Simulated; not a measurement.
# Mg on Au(110): change of the work function, part 3 of 5

Aim: the work function of Au(110) at several coverages of Mg (hollow site), and the dipole that each adsorbate carries.

Plane-wave DFT, PBE-D3(BJ), built-in PAW (the session's first sound run).

So far, work function, upper face (eV): step 2 (the clean slab) 4.99; step 3 (21 atoms, coverage 0.25 ML, cell 2x2) 3.93.

### 4. Adsorbate added, k-mesh 4×5×1, coverage 0.5 ML

System of this step: Mg/Au(110). The cell holds 22 atoms: 20 Au and 2 Mg. Its edges and angles: a = 8.160 Å, b = 5.770 Å, c = 25.318 Å, α = 90.0°, β = 90.0°, γ = 90.0°. Vacuum lies along c.

Another coverage, to see how the dipoles act on each other as their distance changes.

input.yaml reads:

```yaml
crystal:
  lattice:
    - [8.16, 0.0, 0.0]
    - [0.0, 5.7699913344, 0.0]
    - [0.0, 0.0, 25.3182457616]
  atoms:
    - { symbol: Au, position: [0.0, 0.0, 0.3554748652] }
    - { symbol: Au, position: [0.25, 0.25, 0.4124495011] }
    - { symbol: Au, position: [0.0, 0.0, 0.4712673519] }
    - { symbol: Au, position: [0.25, 0.25, 0.5323724062] }
    - { symbol: Au, position: [0.0, 0.0, 0.5857157661] }
    - { symbol: Au, position: [0.0, 0.5, 0.3554748652] }
    - { symbol: Au, position: [0.25, 0.75, 0.4124495011] }
    - { symbol: Au, position: [0.0, 0.5, 0.4712673519] }
    - { symbol: Au, position: [0.25, 0.75, 0.5323724062] }
    - { symbol: Au, position: [0.0, 0.5, 0.5857157661] }
    - { symbol: Au, position: [0.5, 0.0, 0.3554748652] }
    - { symbol: Au, position: [0.75, 0.25, 0.4124495011] }
    - { symbol: Au, position: [0.5, 0.0, 0.4712673519] }
    - { symbol: Au, position: [0.75, 0.25, 0.5323724062] }
    - { symbol: Au, position: [0.5, 0.0, 0.5857157661] }
    - { symbol: Au, position: [0.5, 0.5, 0.3554748652] }
    - { symbol: Au, position: [0.75, 0.75, 0.4124495011] }
    - { symbol: Au, position: [0.5, 0.5, 0.4712673519] }
    - { symbol: Au, position: [0.75, 0.75, 0.5323724062] }
    - { symbol: Au, position: [0.5, 0.5, 0.5857157661] }
    - { symbol: Mg, position: [0.25, 0.25, 0.6445251348] }
    - { symbol: Mg, position: [0.75, 0.75, 0.6445251348] }
kpoints:
  mp_grid: { grid: [4, 5, 1] }
hamiltonian:
  xc: pbe
  dispersion: d3bj
scf:
  occupations: { method: fermi_dirac, width: 0.1 }
  convergence: { dr2_threshold: 1.0e-08 }
efield:
  axis: 3
  dipole_correction: true
  ramp_position: 0.97
  ramp_width: 0.06
relax:
  f_tol: 0.02
  max_steps: 60
  constraints: [{ sites: [0, 1, 5, 6, 10, 11, 15, 16] }]
output:
  bader: true
  dos: { projected: true, e_range: [-8, 4] }
  write_potential: true
  write_density: true
  volumetric_format: npy
```

Command:

```
$ dft run input.yaml --threads 4 --pin off --max-ram 12288MiB --backend cpu --events-out ev --progress --plain --runs-dir out
```

Numbers of over 12 decimals in the logs are rounded to 6 here.

The program printed:

```text
[...]
Crystal: 22 atoms, lattice volume = 1192.062 Å³
Basis set: ecut = 420 eV, 23313 PW (Γ), exchange–correlation on 120×80×360 points (8 copies of the dense FFT grid, shifted against one another)
Bands: 240, of which v1, the nominal top of the filled ones, is band 200 counted from 1 (199 counted from 0)
Symmetry: 8 space group operations
[...]
k-points: 9 of 20
[...]
SCF iter   1: F=—  HF=-266840.009925 eV  |F-HF|=—  |Δ(HF+E_count)|=         —  Δρ=2.13e-3  dr2=1.02e0  ethr=1.77e-3  p=0.376 e·Å  D=5.71e-2 V/Å  ΔV_dip=-1.45 eV  dr2_dipole=3.13e-1  V_vac-E_F(+/−)=3.10/4.55 eV  ⟨swp⟩=7.8  Hψ=8991  notcnv=0  defer=139
[...]
SCF iter  10: F=-266839.996722 eV  HF=-266839.996722 eV  |F-HF|=1.61e-8  |Δ(HF+E_count)|=   5.59e-9  Δρ=3.49e-7  dr2=4.80e-9  ethr=2.50e-12  p=0.455 e·Å  D=6.90e-2 V/Å  ΔV_dip=-1.75 eV  dr2_dipole=4.86e-10  V_vac-E_F(+/−)=3.25/5.00 eV  ⟨swp⟩=18.3  Hψ=17748  notcnv=0
SCF 1 converged in 10 iterations: F = -266839.996722 eV  dr2 = 4.80e-9
[...]
relax step   1: F+E_penalty+E_count = -266839.99672162 eV  Δ(F+E_penalty+E_count) = +0.000e0 eV  max|allowed force component| = 9.069e-1 eV/Å  Δτ_max = 0.0000 Å  (10 SCF iters, accepted)
[...]
SCF iter  10: F=-266840.581587 eV  HF=-266840.581587 eV  |F-HF|=1.44e-8  |Δ(HF+E_count)|=   2.64e-8  Δρ=2.84e-7  dr2=1.22e-9  ethr=2.50e-12  p=0.421 e·Å  D=6.39e-2 V/Å  ΔV_dip=-1.62 eV  dr2_dipole=8.09e-11  V_vac-E_F(+/−)=3.42/5.03 eV  ⟨swp⟩=15.6  Hψ=15220  notcnv=0
SCF 2 converged in 10 iterations: F = -266840.581587 eV  dr2 = 1.22e-9
relax step   2: F+E_penalty+E_count = -266840.58158657 eV  Δ(F+E_penalty+E_count) = -5.849e-1 eV  max|allowed force component| = 2.422e-1 eV/Å  Δτ_max = 0.1934 Å  (10 SCF iters, accepted)
SCF iter   1: F=—  HF=-266840.599253 eV  |F-HF|=—  |Δ(HF+E_count)|=         —  Δρ=1.15e-3  dr2=2.09e-2  ethr=4.48e-5  p=0.421 e·Å  D=6.39e-2 V/Å  ΔV_dip=-1.62 eV  dr2_dipole=2.60e-3  V_vac-E_F(+/−)=3.42/5.04 eV  ⟨swp⟩=4.1  Hψ=5206  notcnv=0  defer=204
[...]
SCF iter   8: F=-266840.595666 eV  HF=-266840.595666 eV  |F-HF|=1.21e-8  |Δ(HF+E_count)|=   1.84e-7  Δρ=5.99e-7  dr2=8.48e-9  ethr=2.50e-12  p=0.413 e·Å  D=6.27e-2 V/Å  ΔV_dip=-1.59 eV  dr2_dipole=3.34e-10  V_vac-E_F(+/−)=3.45/5.04 eV  ⟨swp⟩=12.6  Hψ=16441  notcnv=0
SCF 3 converged in 8 iterations: F = -266840.595666 eV  dr2 = 8.48e-9
relax step   3: F+E_penalty+E_count = -266840.59566639 eV  Δ(F+E_penalty+E_count) = -1.408e-2 eV  max|allowed force component| = 1.049e-1 eV/Å  Δτ_max = 0.0497 Å  (8 SCF iters, accepted)
SCF iter   1: F=—  HF=-266840.599579 eV  |F-HF|=—  |Δ(HF+E_count)|=         —  Δρ=3.03e-4  dr2=1.15e-3  ethr=3.72e-6  p=0.413 e·Å  D=6.27e-2 V/Å  ΔV_dip=-1.59 eV  dr2_dipole=5.75e-5  V_vac-E_F(+/−)=3.45/5.04 eV  ⟨swp⟩=3.0  Hψ=4491  notcnv=0  defer=206
[...]
SCF iter   7: F=-266840.598588 eV  HF=-266840.598588 eV  |F-HF|=1.86e-8  |Δ(HF+E_count)|=   1.57e-8  Δρ=4.46e-7  dr2=3.73e-9  ethr=2.50e-12  p=0.416 e·Å  D=6.31e-2 V/Å  ΔV_dip=-1.60 eV  dr2_dipole=1.72e-9  V_vac-E_F(+/−)=3.44/5.03 eV  ⟨swp⟩=11.7  Hψ=15991  notcnv=0
SCF 4 converged in 7 iterations: F = -266840.598588 eV  dr2 = 3.73e-9
relax step   4: F+E_penalty+E_count = -266840.59858843 eV  Δ(F+E_penalty+E_count) = -2.922e-3 eV  max|allowed force component| = 8.820e-3 eV/Å  Δτ_max = 0.0130 Å  (7 SCF iters, accepted)
[...]
WARN: The input density's exchange-correlation potential varies sharply where the density is thin. Do not read a vacuum level from v_tot or v_xc, or from such a field of the output density. On a cell that repeats whose density bears no net charge and no dipole along the vacuum's axis use v_es (v_loc + v_h of the components); under efield.dipole_correction with no amplitude use v_es + v_field, which holds any external [...]
SCF converged after 7 iterations
Free energy (F): -266840.598588 eV
[...]
Internal energy: -266840.288812 eV  (E = F + TS)
E sigma→0 (E₀):  -266840.443700 eV
Entropy (-TS):   -0.309776 eV (-14.081 meV/atom)
Fermi energy:    3.191081 eV
Dipole field:    D = 0.063154 V/Å  (p = 0.416041 e·Å, saw-weighted, corrected)
Work function:   Φ+ = 3.4357 eV   Φ− = 5.0346 eV
[...]
--- Forces (eV/Å), atoms counted from 1 ---
  atom   1  Au    -0.00000000     0.00000000     0.31002386
  atom   2  Au     0.00000000    -0.00000000    -0.34470261
  atom   3  Au     0.00000000     0.00000000    -0.00011135
  atom   4  Au     0.00000000     0.00000000    -0.00881961
  atom   5  Au    -0.00000000     0.00000000    -0.00314345
  atom   6  Au    -0.00000000    -0.00000000     0.31002386
  atom   7  Au     0.00000000     0.00000000    -0.26944980
  atom   8  Au    -0.00000000    -0.00000000    -0.00011135
  atom   9  Au    -0.00000000     0.00000000     0.00340205
  atom  10  Au     0.00000000     0.00000000    -0.00314345
  atom  11  Au    -0.00000000    -0.00000000     0.31002386
  atom  12  Au     0.00000000     0.00000000    -0.26944980
  atom  13  Au    -0.00000000    -0.00000000    -0.00011135
  atom  14  Au    -0.00000000     0.00000000     0.00340205
  atom  15  Au     0.00000000    -0.00000000    -0.00314345
  atom  16  Au    -0.00000000     0.00000000     0.31002386
  atom  17  Au     0.00000000    -0.00000000    -0.34470261
  atom  18  Au     0.00000000     0.00000000    -0.00011135
  atom  19  Au     0.00000000     0.00000000    -0.00881961
  atom  20  Au    -0.00000000     0.00000000    -0.00314345
  atom  21  Mg    -0.00000000     0.00000000     0.00599836
  atom  22  Mg    -0.00000000     0.00000000     0.00599836
  max |Σ_I F_I| component: 6.70e-5 eV/Å
--- Band table (eV; the first three rows and the last of 9) ---
  k-point 0: bands = [... 196 lower, 2.6421, 2.7348, 3.1918, 3.2242, 3.4184, 3.5333, 3.6922, 3.7724, ... 36 higher]
  k-point 1: bands = [... 196 lower, 2.0829, 2.5104, 2.8102, 2.8490, 2.9549, 3.0788, 3.5145, 3.8985, ... 36 higher]
  k-point 2: bands = [... 196 lower, 1.9366, 2.0743, 2.2242, 2.8116, 2.8261, 3.3900, 3.6084, 3.6903, ... 36 higher]
  k-point 8: bands = [... 196 lower, 2.1835, 2.1835, 2.9778, 2.9778, 3.9446, 3.9446, 4.0741, 4.0741, ... 36 higher]
--- Relaxed structure (4 steps of the walk, 4 accepted, 0 SCFs on fresh bases) ---
  F+E_penalty+E_count = -266840.59858843 eV   max|allowed force component| = 8.820e-3 eV/Å
  atoms:
    - { symbol: Au, position: [0.0, 0.0, 0.355475] }
    - { symbol: Au, position: [0.25, 0.250000, 0.412450] }
    - { symbol: Au, position: [-2.9176973009222217e-19, 0, 0.472961] }
    - { symbol: Au, position: [0.25, 0.250000, 0.528903] }
    - { symbol: Au, position: [-1.3718517613508405e-18, 0, 0.593681] }
    - { symbol: Au, position: [0.0, 0.500000, 0.355475] }
    - { symbol: Au, position: [0.25, 0.750000, 0.412450] }
    - { symbol: Au, position: [-2.9176973009222193e-19, 0.500000, 0.472961] }
    - { symbol: Au, position: [0.25, 0.750000, 0.532473] }
    - { symbol: Au, position: [-1.3718517613508387e-18, 0.500000, 0.593681] }
    - { symbol: Au, position: [0.5, 0.0, 0.355475] }
    - { symbol: Au, position: [0.750000, 0.250000, 0.412450] }
    - { symbol: Au, position: [0.5, 0, 0.472961] }
    - { symbol: Au, position: [0.750000, 0.250000, 0.532473] }
    - { symbol: Au, position: [0.5, 0, 0.593681] }
    - { symbol: Au, position: [0.5, 0.500000, 0.355475] }
    - { symbol: Au, position: [0.750000, 0.750000, 0.412450] }
    - { symbol: Au, position: [0.5, 0.500000, 0.472961] }
    - { symbol: Au, position: [0.750000, 0.750000, 0.528903] }
    - { symbol: Au, position: [0.5, 0.500000, 0.593681] }
    - { symbol: Mg, position: [0.25, 0.250000, 0.636190] }
    - { symbol: Mg, position: [0.750000, 0.750000, 0.636190] }
--- Bader charges: 22 sites ---
  site symbol  charge [e]  shift [e]
     0     Au     -0.0392     0.0000
     1     Au      0.0145     0.0000
     2     Au      0.0161     0.0000
     3     Au     -0.1648     0.0001
     4     Au     -0.6066     0.0002
     5     Au     -0.0392     0.0000
     6     Au      0.0215     0.0000
     7     Au      0.0161     0.0000
     8     Au     -0.0111     0.0000
     9     Au     -0.6066     0.0002
    10     Au     -0.0392     0.0000
    11     Au      0.0215     0.0000
    12     Au      0.0160     0.0000
    13     Au     -0.0111     0.0000
    14     Au     -0.6066     0.0002
    15     Au     -0.0392     0.0000
    16     Au      0.0145     0.0000
    17     Au      0.0161     0.0000
    18     Au     -0.1648     0.0001
    19     Au     -0.6066     0.0002
    20     Mg      1.3994     0.0005
    21     Mg      1.3994     0.0005
  estimated error of the sums over rays = 5.5e-4 e
```

It took 5.7 min on 4 threads of Intel Xeon Platinum 8259CL at 2.50GHz (Skylake/Cascade Lake), shared host; peak memory 6.4 GiB.

Relaxation path:

| step | energy less that of the first step (eV) | largest force component (eV/Å) |
| --- | --- | --- |
| 1 | 0.0000 | 0.9069 |
| 2 | -0.5849 | 0.2422 |
| 3 | -0.5989 | 0.1049 |
| 4 | -0.6019 | 0.0088 |

Forces are held to the 8 operations that the run works with; a distortion that breaks them can't arise in this run.

The atoms that moved most (Å):

| atom | dx | dy | dz | length |
| --- | --- | --- | --- | --- |
| Mg22 | 0.000 | 0.000 | -0.211 | 0.211 |
| Mg21 | 0.000 | 0.000 | -0.211 | 0.211 |
| Au20 | 0.000 | 0.000 | 0.202 | 0.202 |
| Au5 | 0.000 | 0.000 | 0.202 | 0.202 |
| Au10 | 0.000 | 0.000 | 0.202 | 0.202 |
| Au15 | 0.000 | 0.000 | 0.202 | 0.202 |
| Au4 | 0.000 | 0.000 | -0.088 | 0.088 |
| Au19 | 0.000 | 0.000 | -0.088 | 0.088 |

Final coordinates:

```xyz
22
Lattice="8.1600 0.0000 0.0000 0.0000 5.7700 0.0000 0.0000 0.0000 25.3182" Properties=species:S:1:pos:R:3
Au    0.0000    0.0000    9.0000
Au    2.0400    1.4425   10.4425
Au    0.0000    0.0000   11.9746
Au    2.0400    1.4425   13.3909
Au    0.0000    0.0000   15.0310
Au    0.0000    2.8850    9.0000
Au    2.0400    4.3275   10.4425
Au    0.0000    2.8850   11.9746
Au    2.0400    4.3275   13.4813
Au    0.0000    2.8850   15.0310
Au    4.0800    0.0000    9.0000
Au    6.1200    1.4425   10.4425
Au    4.0800    0.0000   11.9746
Au    6.1200    1.4425   13.4813
Au    4.0800    0.0000   15.0310
Au    4.0800    2.8850    9.0000
Au    6.1200    4.3275   10.4425
Au    4.0800    2.8850   11.9746
Au    6.1200    4.3275   13.3909
Au    4.0800    2.8850   15.0310
Mg    2.0400    1.4425   16.1072
Mg    6.1200    4.3275   16.1072
```

Numbers from this step:

- energy at zero smearing: -266840.4437 eV
- work function, upper face: 3.436 eV
- work function, lower face: 5.035 eV
- dipole along the normal: 0.4160 e·Å
- step between the vacuum levels: -1.599 eV

The density of states has structure finer than the step of the table below, so its rows give means over 0.5 eV, whole bins alone (the curve runs from -8 to 1.98 eV). Peaks (eV: height): -4.84: 83.5, -4.57: 98.5, -4.15: 80.5, -4.03: 98.3, -3.70: 64.0, -2.86: 68.1, -2.14: 90.2.

Table of density of states by energy, zero at the Fermi level; means over each step:

energy (eV), density of states (states/eV a cell) and a bar:
```
     -7.5        2.5 
     -7.0        6.5 ##
     -6.5       16.3 #######
     -6.0       28.8 ##############
     -5.5       32.1 ################
     -5.0       39.4 ####################
     -4.5       44.0 ######################
     -4.0       58.6 ##############################
     -3.5       44.3 ######################
     -3.0       49.7 #########################
     -2.5       45.7 #######################
     -2.0       47.4 ########################
     -1.5       11.8 #####
     -1.0        7.4 ###
     -0.5        4.8 #
      0.0       10.1 ####
      0.5        6.5 ##
      1.0        6.7 ##
      1.5        8.0 ###
```

Projected DOS per atom over height of the atomic layer and energy from the Fermi level. Layers: Au4 Au4 Au4 Au4 Au4 Mg2 from below.

Values in states/eV, 22 rows by 6 columns, each cell a mean:
```
0.19 0.21 0.19 0.17 0.26 0.41
0.26 0.25 0.19 0.19 0.18 0.28
0.30 0.22 0.23 0.15 0.18 0.25
0.28 0.24 0.23 0.22 0.18 0.23
0.37 0.33 0.38 0.43 0.33 0.28
0.21 0.19 0.16 0.21 0.15 0.16
0.40 0.35 0.30 0.31 0.30 0.26
0.53 0.44 0.40 0.39 0.31 0.17
3.15 2.36 1.87 1.13 0.56 0.22
3.85 2.13 2.33 2.53 1.60 0.08
2.79 2.12 1.86 2.71 2.69 0.12
2.91 1.68 1.88 1.81 3.05 0.15
2.38 1.75 1.91 1.80 3.39 0.14
2.51 2.38 2.74 2.20 3.55 0.15
1.83 2.74 1.97 2.15 2.71 0.10
1.20 2.17 1.55 2.00 2.25 0.09
0.86 1.95 1.76 2.17 1.31 0.10
0.61 1.44 2.25 1.94 0.99 0.11
0.29 1.04 1.50 1.36 0.75 0.07
0.15 0.42 0.47 0.48 0.31 0.09
0.08 0.21 0.23 0.23 0.16 0.05
0.03 0.11 0.19 0.16 0.06 0.02
```
Columns: height of the atomic layer (Å) from 9 to 16.1 (not evenly spaced); rows upwards: energy from the Fermi level (eV) from -7.96 to 1.95.

The relaxation took 4 steps and lowered the energy by 0.60 eV; the largest force on the free atoms ends at 0.0088 eV/Å.

The covered face has 3.44 eV, -1.56 eV against the clean one; the bare back face has moved by +0.03 eV, a measure of how thin the slab is.

### 5. The covered slab, k-mesh 7×10×1, coverage 1 ML

System of this step: Mg/Au(110). The cell holds 6 atoms: 5 Au and 1 Mg. Its edges and angles: a = 4.080 Å, b = 2.885 Å, c = 25.318 Å, α = 90.0°, β = 90.0°, γ = 90.0°. Vacuum lies along c.

Another coverage, to see how the dipoles act on each other as their distance changes.

input.yaml, the sections that differ from step 4:

```yaml
crystal:
  lattice:
    - [4.08, 0.0, 0.0]
    - [0.0, 2.8849956672, 0.0]
    - [0.0, 0.0, 25.3182457616]
  atoms:
    - { symbol: Au, position: [0.0, 0.0, 0.3554748652] }
    - { symbol: Au, position: [0.5, 0.5, 0.4124495011] }
    - { symbol: Au, position: [0.0, 0.0, 0.4712673519] }
    - { symbol: Au, position: [0.5, 0.5, 0.5323724062] }
    - { symbol: Au, position: [0.0, 0.0, 0.5857157661] }
    - { symbol: Mg, position: [0.5, 0.5, 0.6445251348] }
kpoints:
  mp_grid: { grid: [7, 10, 1] }
relax:
  f_tol: 0.02
  max_steps: 60
  constraints: [{ sites: [0, 1] }]
output:
  bader: true
  write_potential: true
  write_density: true
  volumetric_format: npy
# hamiltonian, scf, efield: as in step 4
```

The program printed:

```text
[...]
Crystal: 6 atoms, lattice volume = 298.016 Å³
Basis set: ecut = 420 eV, 5813 PW (Γ), exchange–correlation on 60×40×360 points (8 copies of the dense FFT grid, shifted against one another)
Bands: 63, of which v1, the nominal top of the filled ones, is band 53 counted from 1 (52 counted from 0)
Symmetry: 4 space group operations
[...]
- { symbol: Mg, position: [0.5, 0.500000, 0.638524] }
--- Bader charges: 6 sites ---
  site symbol  charge [e]  shift [e]
     0     Au     -0.0415     0.0000
     1     Au      0.0190     0.0000
     2     Au      0.0081     0.0000
     3     Au     -0.1708     0.0000
     4     Au     -1.1812     0.0004
     5     Mg      1.3664     0.0005
  estimated error of the sums over rays = 3.5e-4 e
[key lines of the parts left out:]
SCF converged after 7 iterations
Free energy (F): -67672.745548 eV
Fermi energy:    3.611050 eV
Dipole field:    D = 0.073608 V/Å  (p = 0.121227 e·Å, saw-weighted, corrected)
Work function:   Φ+ = 3.2464 eV   Φ− = 5.1100 eV
```

It took 86 s on 4 threads; peak memory 0.9 GiB; 4.9 min of CPU time.

Step by step:

| step | energy less that of the first step (eV) | largest force component (eV/Å) |
| --- | --- | --- |
| 1 | 0.0000 | 1.1948 |
| 2 | -0.2158 | 0.3167 |
| 3 | -0.2249 | 0.3232 |
| 4 | -0.2375 | 0.0490 |
| 5 | -0.2377 | 0.0105 |

Forces are held to the 4 operations that the run works with; a distortion that breaks them can't arise in this run.

The atoms that moved most (Å):

| atom | dx | dy | dz | length |
| --- | --- | --- | --- | --- |
| Au5 | 0.000 | 0.000 | 0.269 | 0.269 |
| Mg6 | 0.000 | 0.000 | -0.152 | 0.152 |
| Au4 | 0.000 | 0.000 | -0.074 | 0.074 |
| Au3 | 0.000 | 0.000 | 0.063 | 0.063 |

Final coordinates:

```xyz
6
Lattice="4.0800 0.0000 0.0000 0.0000 2.8850 0.0000 0.0000 0.0000 25.3182" Properties=species:S:1:pos:R:3
Au    0.0000    0.0000    9.0000
Au    2.0400    1.4425   10.4425
Au    0.0000    0.0000   11.9949
Au    2.0400    1.4425   13.4045
Au    0.0000    0.0000   15.0978
Mg    2.0400    1.4425   16.1663
```

The relaxation took 5 steps and lowered the energy by 0.24 eV; the largest force on the free atoms ends at 0.011 eV/Å.

The covered face has 3.25 eV, -1.75 eV against the clean one; the bare back face has moved by +0.11 eV, a measure of how thin the slab is.

### 6. Work function against coverage

This step: plane-wave DFT, PBE-D3(BJ), built-in PAW; work function against coverage.

The runs are now put side by side.

Numbers from this step:

```yaml
work_function_of_the_clean_face: 4.993 eV
largest_change_of_the_work_function: -1.746 eV
```

The work function of the covered face by coverage:

| coverage (adsorbates/nm²) | work function of the covered face (eV) |
| --- | --- |
| 0.00 | 4.99 |
| 2.12 | 3.93 |
| 4.25 | 3.44 |
| 8.50 | 3.25 |

The dipole per adsorbate comes from the change of the cell's dipole. Coverage, by row:

| coverage (1/nm²) | coverage (ML) | work function (eV) | change (eV) | dipole per adsorbate, positive end outwards (debye) | mean height of the added atoms over the highest substrate atom (Å) |
| --- | --- | --- | --- | --- | --- |
| 2.124 | 0.25 | 3.931 | -1.062 | 1.201 | 1.082 |
| 4.248 | 0.5 | 3.436 | -1.557 | 0.993 | 1.076 |
| 8.496 | 1 | 3.246 | -1.746 | 0.579 | 1.068 |

(Continued in part 4 of 5.)

[Logs are printed without paths, hosts, clocks, repeated set-up lines and the standing remarks that a program may print on its own settings, such as how far it seeks lower states.]

[Hosts, paths, dates, database ids (printed as entryN), source tags and the programs' standing remarks are cut or masked in the printed files.]

[Maps of the electrostatic potential energy from the program leave out the sawtooth potential of an applied field or a dipole correction, so their vacuum need not be flat; planar profiles and work functions include it.]

[The density of states shown here was stored with 400 of the rows of the run's finer table, so its peaks can read low, often by over a quarter, or be missed, and its means over a window can be off by a tenth or more.]
